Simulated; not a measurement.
All numbers below come from DFT PBE, scalar-relativistic, plane waves, PAW. Settings: cutoff 420 eV, Γ-centred meshes spaced at most about 0.3 Å⁻¹ (2π included), Gaussian smearing. No spin polarisation in the final relaxations.

These are static total energies at zero pressure. All come from trial cells, and lower structures may exist.

Question: Order these relaxed structures of SiGe3O8 by energy, lowest first, with the energy over the lowest of them.
A.

```cif
data_structure
_symmetry_space_group_name_H-M 'P-4'
_symmetry_Int_Tables_number 81
_cell_length_a 5.0725
_cell_length_b 5.0725
_cell_length_c 7.5875
_cell_angle_alpha 90.000
_cell_angle_beta 90.000
_cell_angle_gamma 90.000
_cell_volume 195.23
loop_
_atom_site_label
_atom_site_type_symbol
_atom_site_symmetry_multiplicity
_atom_site_Wyckoff_symbol
_atom_site_fract_x
_atom_site_fract_y
_atom_site_fract_z
_atom_site_occupancy
Si1 Si 1 c 0.50000 0.50000 0.00000 1
Ge1 Ge 2 g 0.50000 0.00000 0.75723 1
Ge2 Ge 1 b 0.00000 0.00000 0.50000 1
O1 O 4 h 0.24895 0.85313 0.62942 1
O2 O 4 h 0.73925 0.36954 0.11651 1
```

B.

```cif
data_structure
_symmetry_space_group_name_H-M 'P-4m2'
_symmetry_Int_Tables_number 115
_cell_length_a 5.5557
_cell_length_b 5.5557
_cell_length_c 7.8852
_cell_angle_alpha 90.000
_cell_angle_beta 90.000
_cell_angle_gamma 90.000
_cell_volume 243.38
loop_
_atom_site_label
_atom_site_type_symbol
_atom_site_symmetry_multiplicity
_atom_site_Wyckoff_symbol
_atom_site_fract_x
_atom_site_fract_y
_atom_site_fract_z
_atom_site_occupancy
Si1 Si 1 d 0.00000 0.00000 0.50000 1
Ge1 Ge 1 b 0.50000 0.50000 0.00000 1
Ge2 Ge 2 g 0.50000 0.00000 0.26066 1
O1 O 4 j 0.24118 0.00000 0.38418 1
O2 O 4 k 0.74911 0.50000 0.86881 1
```

Answer: A (0 meV/atom), B (102 meV/atom). Forms: A P-4; B P-4m2. Counting O atoms around Ge and Si (those within 1.25 times the shortest such distance or 1.15 times the sum of covalent radii): A has Si 4, Ge 4; B has Si 4, Ge 4.

With atoms moved at random, P-4 came back. Other cells relaxed within their symmetry can be saddle points. Some candidate types were left out of the draw beforehand, so a known form may be missing.

Time and hardware: of two of the runs behind this (PBE cell relaxation; inputs of 12 atoms), the shorter needed 94 s of wall time and the longer 3.8 min, on one thread of Intel Xeon at 2.7 GHz. Launch command: `dft run input.yaml --threads 1 --pin off --max-ram 2560MiB --backend cpu --events-out ev --progress --plain --runs-dir out`. The hosts were shared, so the times are rough. The program was a development build.
